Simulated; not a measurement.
AgF built on the wurtzite prototype, relaxed with r2SCAN: 3 runs in a PAW code, each a construction of maximally localised Wannier functions. It is hexagonal, P6_3mc (No. 186); a = 3.086 Å, c = 7.444 Å in the conventional setting, 15.35 Å³ an atom. Ag is surrounded by 4 F at 2.15–2.38 Å; F is surrounded by 4 Ag at 2.15–2.38 Å. Simulation only: spin-unpolarised, and no claim that this is the phase found in nature.

```
Ag F
1.0
     3.08593    0.00000    0.00000
    -1.54296    2.67249    0.00000
     0.00000    0.00000    7.44387
Ag F
2 2
Direct
  0.33333 0.66667 0.04322
  0.66667 0.33333 0.54322
  0.33333 0.66667 0.33178
  0.66667 0.33333 0.83178
```

Windows count from the top of the filled bands; a dash means that no such window was set (without an outer window there is no disentanglement). Rows marked drawn have settings drawn at random (some not listed).

```tsv
functional	SCF mesh	trial orbitals	functions	mesh	window (eV)	frozen (eV)	settings	Ω total (Å²)	Ω invariant (Å²)	largest spread (Å²)	least projectability	interpolation miss of the model's filled bands (eV, to the nearest computed level)
PBE	9×9×4	Ag d, F p	16	6×6×2	–	–	chosen	12.14	11.72	0.89	0.63	0.022
r2SCAN	9×9×4	F s, F p	8	6×6×2	–	–	chosen	10.89	10.15	1.47	0.54	0.050
```

Problem. Estimate from these rows what the further settings give.
```csv
functional,SCF mesh,trial orbitals,functions,mesh,window (eV),frozen (eV),settings
PBE,9×9×4,"Ag d, F p",16,5×5×5,–,–,drawn
```

Solution.

| functional | SCF mesh | trial orbitals | functions | mesh | window (eV) | frozen (eV) | settings | Ω total (Å²) | Ω invariant (Å²) | largest spread (Å²) | least projectability | interpolation miss of the model's filled bands (eV, to the nearest computed level) |
| --- | --- | --- | --- | --- | --- | --- | --- | --- | --- | --- | --- | --- |
| PBE | 9×9×4 | Ag d, F p | 16 | 5×5×5 | – | – | drawn | 12.19 | 11.78 | 0.93 | 0.63 | 0.044 |

A dash in the last column means that the miss wasn't evaluated.

The runs are scalar-relativistic, without spin-orbit coupling.

Time and hardware: 3 timed runs behind this (inputs of 4 atoms) took 4.4 to 6.4 s of wall time each, on 4 threads of Intel Xeon Platinum 8259CL (Skylake/Cascade Lake). Launch command: `dft run input.yaml --threads 4 --pin off --max-ram 3686MiB --backend cpu --events-out ev --progress --plain --runs-dir out`. The hosts were shared, so the times are rough. The program was a development build.
